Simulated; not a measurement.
# TiRu: the cost of one run

Program: an electronic-structure code. Level of theory: DFT PBE, scalar-relativistic, plane waves, PAW, unless a step names another level. These are calculated values, not measurements.

2 further runs of the same task are left out: 2 set aside as unsound or not needed. Runs told in other sessions of the task aren't counted.

### 1 Starting point

Symmetry: Pm-3m, No. 221, cubic system. Conventional cell: a = 3.081 Å, b = 3.081 Å, c = 3.081 Å, α = 90.00°, β = 90.00°, γ = 90.00°. Ti (site symmetry m-3m) is surrounded by 8 Ru at 2.67 Å. Ru (site symmetry m-3m) is surrounded by 8 Ti at 2.67 Å.

As a file:

```xyz
2
Lattice="3.0813 0.0000 0.0000 0.0000 3.0813 0.0000 0.0000 0.0000 3.0813" Properties=species:S:1:pos:R:3 pbc="T T T"
Ti    0.0000    0.0000    0.0000
Ru    1.5407    1.5407    1.5407
```

It came out lowest among 15 distinct ends of the trial cells. At a tolerance of 0.05 Å it has space group Pm-3m (No. 221).

### 2 Tight relaxation for the response runs, on the response runs' mesh and smearing

Contents of input.yaml:

```yaml
crystal:
  lattice:
    - [3.0813005889, 0.0, 0.0]
    - [0.0, 3.0813005889, 0.0]
    - [0.0, 0.0, 3.0813005889]
  atoms:
    - { symbol: Ti, position: [0.0, 0.0, 0.0] }
    - { symbol: Ru, position: [0.5, 0.5, 0.5] }
basis:
  ecutwfc: 420
kpoints:
  mp_grid: { grid: [16, 16, 16] }
hamiltonian:
  xc: pbe
scf:
  occupations: { method: gaussian, width: 0.1 }
output:
  forces: true
  stress: true
  eigenvalues: true
relax:
  adjacent_minimum: "off"
  f_tol: 0.001
  max_steps: 60
  cell: { stress_tol: 0.01 }
```

Run with:

```
$ dft run input.yaml --threads 3 --pin off --max-ram 7680MiB --backend cpu --events-out ev --progress --plain --runs-dir out
```

**Question.** How long does this run take on 3 threads of AMD EPYC 9R45 (Zen 5), shared host, and how much memory does it need?

About 3 s, with a peak of 0.48 GiB.
